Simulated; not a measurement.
CaPb3: energy above given cell and pressure against volume ratio

Results calculated with an electronic-structure code, not measured. Plane-wave density functional theory, PAW datasets, Gaussian smearing 0.05 eV: equation of state, the given cell scaled in volume with shape and atoms relaxed at each volume.

The cell before it is scaled or strained (space group Pm-3m, No. 221):
```
cell vectors (Å)
   4.9650     0.0000     0.0000
   0.0000     4.9650     0.0000
   0.0000     0.0000     4.9650
atoms (fractions of the cell vectors)
Ca  0.00000  0.00000  0.00000
Pb  0.00000  0.50000  0.50000
Pb  0.50000  0.50000  0.00000
Pb  0.50000  0.00000  0.50000
```

Settings of every row: paw set soft_2; functional PBE; spin treatment none; moment partition spheres; spin axis none; wave cutoff 420 eV; k mesh 8x8x8; symmetry use detected.

Atom hubbard u: 0 on all atoms.

Limits: no spin-orbit coupling, which can matter with elements this heavy.

| row | volume ratio | V (Å³/atom) | energy above given cell (meV per atom) | pressure (GPa) |
| --- | --- | --- | --- | --- |
| 1 | 0.945 | 28.916 | 12.23 | 2.438 |
| 2 | 0.96 | 29.375 | ? | ? |
| 3 | 0.98 | 29.986 | 1.48 | 0.806 |
| 4 | 1 | 30.598 | 0 | 0.001 |
| 5 | 1.02 | 31.21 | 1.39 | -0.713 |
| 6 | 1.04 | 31.822 | 5.33 | -1.354 |
| 7 | 1.07 | 32.74 | 15.51 | -2.206 |
| 8 | 1.1 | 33.658 | 30.27 | -2.937 |

Question: what energy above given cell and pressure should row 2 give?

Worked fit of energy above given cell. Take u = (V_r/V)^(2/3) − 1 with V_r = 31.21 Å³ an atom, which is twice the finite (Eulerian) strain; such expansions in the strain, on which the Birch-Murnaghan equation of state is built, carry the rest volume and the bulk modulus. The shown rows have u = 0.05221, 0.02703, 0.01329, 0, -0.01286, -0.0314, -0.0491. Least squares give energy above given cell = 1.345 − 203.49 × u + 7869.6 × u² meV per atom; a straight line predicts inner rows, each left out in turn, worse (root mean square 6.8 against 0.088 meV per atom). The rows lie off it by 0.06, -0.11, -0.03, 0.04, 0.07, 0.02, -0.04 (root mean square 0.06 meV per atom). Its lowest point lies at u = 0.0129, or V = 30.61 Å³ an atom, and the curvature there gives the bulk modulus with shape and atoms relaxed, B = (4/9)(1 + u)² E″(u)/V = 37.6 GPa. The withheld row has u = 0.04122, so the fit gives 1.345 − 203.49 × (0.04122) + 7869.6 × (0.04122)² = 6.33 meV per atom.

The calculation gave 6.27 meV per atom. The fit lies 0.06 meV per atom (0.2 % of the column's range) above it; its largest miss of a shown row is 0.11 meV per atom.

Worked fit of pressure. Take u = (V_r/V)^(2/3) − 1 with V_r = 31.21 Å³ an atom, which is twice the finite (Eulerian) strain; such expansions in the strain, on which the Birch-Murnaghan equation of state is built, carry the rest volume and the bulk modulus. The shown rows have u = 0.05221, 0.02703, 0.01329, 0, -0.01286, -0.0314, -0.0491. Least squares give pressure = −0.7125 + 51.904 × u + 147.65 × u² + 270.5 × u³ GPa; a parabola predicts inner rows, each left out in turn, worse (root mean square 0.01 against 0.0036 GPa). The rows lie off it by 0.000, 0.002, -0.003, 0.000, 0.002, -0.001, 0.000. The pressure vanishes at u = 0.0132, or V = 30.6 Å³ an atom, and there the bulk modulus with shape and atoms relaxed is B = −V dP/dV = (2/3)(1 + u) dP/du = 37.8 GPa. The withheld row has u = 0.04122, so the fit gives −0.7125 + 51.904 × (0.04122) + 147.65 × (0.04122)² + 270.5 × (0.04122)³ = 1.697 GPa.

The calculation gave 1.708 GPa. The fit lies 0.011 GPa (0.2 % of the column's range) below it; its largest miss of a shown row is 0.003 GPa.

Time and hardware: 8 of the runs behind this (PBE single point; inputs of 4 atoms) needed 3.9 to 29 s of wall time each (median 4.5 s), on 2 threads of Arm Neoverse V1. Launch command: `dft run input.yaml --threads 2 --pin off --max-ram 2662MiB --backend cpu --events-out ev --progress --plain --runs-dir out`. The hosts were shared, so the times are rough. The program was a development build.
